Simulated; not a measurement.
Here is an unrelaxed guess for Ti3AlN4.

```
CELL_PARAMETERS angstrom
4.63467 0.00000 0.00000
0.00000 4.63467 0.00000
0.00000 0.00000 4.63467
ATOMIC_POSITIONS crystal
Ti 0.00000 0.50000 0.50000
Ti 0.50000 0.00000 0.50000
Ti 0.50000 0.50000 0.00000
Al 0.00000 0.00000 0.00000
N 0.25000 0.25000 0.75000
N 0.25000 0.75000 0.25000
N 0.75000 0.25000 0.25000
N 0.75000 0.75000 0.75000
```

Theory: DFT PBE, scalar-relativistic, plane waves, PAW. Cutoff 420 eV; k points 4×4×4 on the computed 8-atom cell (Γ-centred); Gaussian smearing, width 0.10 eV; collinear spin from starting moments -1.0 -1.0 1.0 0.0 0.0 0.0 0.0 0.0 μB.

The zero of energy is the elements' standard structures at the same level (N₂ as a molecule); no fitted shifts are applied.

Question: How far from equilibrium is it?

Answer: The pressure is -8.1 GPa (it wants to contract), the largest force is 0.85 eV/Å, and the energy is −1.23 eV/atom against the elements. The shortest distance is 2.01 Å.

Question: Is it a good guess?

Answer: A good one: relaxing gains under 0.1 eV/atom (the start's value is from the coarse mesh, so the gain is rough) in 11 ionic steps and ends at −1.26 eV/atom on the finer mesh. The symmetry stays P-43m (No. 215). The volume per atom shrinks by 4.9 %, from 12.4 to 11.8 Å³. The shortest distance goes from 2.01 Å (Al–N and Ti–N) to 1.92 Å (Al–N). Conventional cell: a = 4.557 Å. Around Ti lie 4 N at 1.99 Å; Al has 4 N at 1.92 Å; around N lie 1 Al at 1.92 Å and 3 Ti at 1.99 Å.

The last run used an 8×8×8 mesh for its 8-atom cell and Gaussian smearing of 0.10 eV. The relaxation can't lower the symmetry of the start, and the grade says only how near the guess is to its own end. A structure relaxed within its symmetry needn't be a true minimum. Another cell of Ti3AlN4 relaxed alike, in P4/mmm, lies 271 meV/atom lower, so this cell isn't the stable form at this level.

Wall time of the runs with 8 atoms in the input, where recorded: PBE single point, 12 s; PBE cell relaxation (3 runs), 24 to 56 s each. They ran on one thread of Intel Xeon 6975P-C (Granite Rapids). Launch command: `dft run input.yaml --threads 1 --pin off --max-ram 2560MiB --backend cpu --events-out ev --progress --plain --runs-dir out`. Each time covers all that its run computed. The hosts were shared, so the times are rough. The program was a development build.
